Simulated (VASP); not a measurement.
RhO2: changing the functional

The cell as given:

It takes space group Fm-3m (No. 225, cubic). The conventional cell has a = 4.794 Å, b = 4.794 Å, c = 4.794 Å, α = 90.00°, β = 90.00°, γ = 90.00°. Around Rh (site symmetry m-3m) lie 8 O at 2.08 Å. O (site symmetry -43m) is surrounded by 4 Rh at 2.08 Å.

The cell comes from a database or a generator and needn't be the stable form of this composition.

Kept alike: task relaxation of cell and atoms; k mesh 10 × 10 × 10; occupations fermi-dirac, width 0.05 eV; no spin polarisation. Program: VASP, PAW files O, Rh_pv, 600 eV. The mesh is that of the run's cell of 3 atoms. No spin-orbit coupling.

| functional | volume (Å³/atom) |
| --- | --- |
| AM05 | 9.467 |
| BLYP | 10.278 |
| LDA | 9.261 |
| PBE | 9.862 |
| PBEsol | 9.482 |
| PW91 | 9.867 |
| RPBE | 10.101 |
| optB88-vdW | 9.826 |
| rev-vdW-DF2 | 9.696 |
| revPBE | 10.033 |
| vdW-DF-cx | 9.559 |

The relaxations keep at least the cell's symmetry (Fm-3m). For a metal such a mesh leaves the last digits unconverged. Relaxations stop with a little pressure left, so the last digits of a volume or edge aren't settled. Potentials were made for PBE (AM05, BLYP, PBE, PBEsol, PW91, RPBE, optB88-vdW, rev-vdW-DF2, revPBE, vdW-DF-cx); LDA (LDA).

The volume runs from 9.261 (LDA) to 10.278 Å³/atom (BLYP). From PBE: AM05 -0.395; BLYP +0.416; LDA -0.601; PBEsol -0.380; PW91 +0.005; RPBE +0.239; optB88-vdW -0.036; rev-vdW-DF2 -0.166; revPBE +0.171; vdW-DF-cx -0.303.

Cost: 11 timed runs behind this (inputs of 3 atoms) needed 32 s to 2.9 min of wall time each (median 50 s), on one MPI rank of Intel Xeon 6975P-C (Granite Rapids). Among them: LDA cell relaxation, 32 s; PW91 cell relaxation, 45 s; PBE cell relaxation, 50 s; RPBE cell relaxation, 50 s; optB88-vdW cell relaxation, 2.1 min; BLYP cell relaxation, 2.9 min. Each time covers all that its run computed. The hosts were shared, so the times are rough.
